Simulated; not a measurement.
A trial cell of ZrTi3N4, before relaxation:

```cif
data_structure
_symmetry_space_group_name_H-M 'P 1'
_symmetry_Int_Tables_number 1
_cell_length_a 3.2913
_cell_length_b 3.2913
_cell_length_c 9.3093
_cell_angle_alpha 90.000
_cell_angle_beta 90.000
_cell_angle_gamma 90.000
_cell_volume 100.85
loop_
_atom_site_label
_atom_site_type_symbol
_atom_site_fract_x
_atom_site_fract_y
_atom_site_fract_z
_atom_site_occupancy
Zr1 Zr 0.00000 0.00000 0.50000 1
Ti1 Ti 0.00000 0.00000 0.00000 1
Ti2 Ti 0.50000 0.50000 0.25000 1
Ti3 Ti 0.50000 0.50000 0.75000 1
N1 N 0.00000 0.00000 0.25000 1
N2 N 0.50000 0.50000 0.50000 1
N3 N 0.00000 0.00000 0.75000 1
N4 N 0.50000 0.50000 0.00000 1
```

Theory: DFT PBE, scalar-relativistic, plane waves, PAW. Cutoff 420 eV, Gaussian smearing, Γ-centred meshes. Cell and atoms relax first on a coarse mesh and then on a finer one. In between, the cell is made exact in the group found at 0.06 Å. In metals the finer mesh still leaves noise of several meV/atom or more. The steps can't lower the symmetry of their start. Collinear spin, starting moments Ti 1.0 (×3) μB; they died out on the coarse mesh, so the last step has no spin.

A guess keeps its type if space group and coordination stay and the shape of the cell changes little (axis ratios within about 15 %, angles within 6°); the volume may change.

Problem. Does this structure survive the relaxation?

Solution. It keeps its type. The symmetry stays P4/mmm (No. 123). The volume per atom shrinks by 18.0 %, from 12.6 to 10.3 Å³. The shortest distance goes from 2.33 Å (Ti–N and Zr–N) to 2.06 Å (Ti–N). The ratio c/a of the conventional cell changes by a factor of 1.00. Counting neighbours within 15 % of an atom's shortest distance, the start has N 6, Ti 6, Zr 6 and the end N 6, Ti 6, Zr 6.

Energies over the elements count from the elements' standard structures at the same level (N₂ as a molecule), with no fitted energy shifts.

Problem. At what energy does it end?

Solution. −1.67 eV/atom. A negative formation energy is needed for stability but isn't enough: competing phases decide.

The last run used a 12×12×6 mesh (in the run's order of axes) for its 8-atom cell and Gaussian smearing of 0.10 eV. A structure relaxed within its symmetry needn't be a true minimum.

Wall-clock times with 8 atoms in the input, where recorded: PBE single point, 10 s; PBE cell relaxation (2 runs), 44 to 49 s each. They ran on one thread of AMD EPYC 9R45 (Zen 5). Launch command: `dft run input.yaml --threads 1 --pin off --max-ram 2560MiB --backend cpu --events-out ev --progress --plain --runs-dir out`. This isn't a like-for-like benchmark. The hosts were shared, so the times are rough. The program was a development build.
